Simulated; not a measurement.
**Equation of state of lithium, dhcp**

The calculation used DFT, revPBE, plane waves (420 eV) with PAW, scalar-relativistic. (PAW data from PBE, frozen cores regenerated.)

The cell is scaled uniformly from the relaxed one, with fractional coordinates and shape fixed. Energies are extrapolated to zero smearing, pressures are those at the given smearing. Magnetic state: spin not included.

```
V (Å³/atom)  E − E₀ (meV/atom)  P (GPa)
     18.599               14.4     2.04
     19.444                6.0     1.24
     20.289                1.4     0.57
     21.135                0.0     0.00
     21.980                1.4    -0.47
     22.826                5.0    -0.87
     23.671               10.6    -1.21
```

Task: Fit a third-order Birch-Murnaghan equation.

Result: V₀ = 21.11 Å³/atom, B₀ = 12.9 GPa, B₀′ = 3.3.

Run times: 7 timed runs behind this (revPBE equation of state; inputs of 4 atoms) needed 1.3 to 2.3 s of wall time each (median 1.5 s), on 2 threads of Arm Neoverse V1. The hosts were shared, and the program was a development build.
